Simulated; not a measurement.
## ZrS in the rocksalt structure

Method: PBE, scalar-relativistic; no spin polarisation; PAW, 420 eV, 12×12×12 k-mesh, Gaussian smearing of 0.05 eV; PAW files: the program's generated set soft_2.

```
Zr S
1.0
     0.00000    2.61341    2.61341
     2.61341    0.00000    2.61341
     2.61341    2.61341    0.00000
Zr S
1 1
Cartesian
  2.6134 2.6134 2.6134
  0.0000 0.0000 0.0000
```

The compound is reported in the structure type of the start.

Task: Which orbitals carry the states at the Fermi level, and how many states are there?

Result: Within 0.1 eV of it: Zr 4d 89 %, S 3p 8 % (shares among the projected shells). The density of states at the Fermi level is about 1.4 states/eV per cell, averaged over 0.3 eV.

Density of states (tetrahedra, averaged over 0.5 eV; states/eV per cell of 2 atoms; energy in eV from the Fermi level):

| E (eV) | DOS |
| --- | --- |
| -7.60 | 0.62 |
| -7.10 | 1.51 |
| -6.60 | 1.20 |
| -6.10 | 2.46 |
| -5.60 | 3.32 |
| -5.10 | 1.67 |
| -4.60 | 0.89 |
| -4.10 | 0.21 |
| -3.60 | 0.03 |
| -3.10 | 0.11 |
| -2.60 | 0.24 |
| -2.10 | 0.39 |
| -1.60 | 0.58 |
| -1.10 | 0.81 |
| -0.60 | 1.01 |
| -0.10 | 1.31 |
| 0.40 | 1.58 |
| 0.90 | 2.03 |
| 1.40 | 2.62 |
| 1.90 | 2.98 |
| 2.40 | 2.18 |
| 2.90 | 1.59 |
| 3.40 | 1.54 |
| 3.90 | 1.11 |
| 4.40 | 0.71 |
| 4.90 | 0.83 |
| 5.40 | 1.43 |
| 5.90 | 0.69 |

A formal count (Zr⁴⁺, S²⁻) leaves 2 electrons a formula unit beyond the anions' closed shells. They go into the bands above the anion p states, which fits the metal found.

Time and hardware: the PBE single point behind this (2 atoms in its input) needed 5.4 s on 4 threads of Arm Neoverse V1, with a peak memory of 0.36 GiB. Launch command: `dft run input.yaml --threads 4 --pin off --max-ram 7168MiB --backend cpu --events-out ev --progress --plain --runs-dir out`. The host was shared, and the program was a development build.
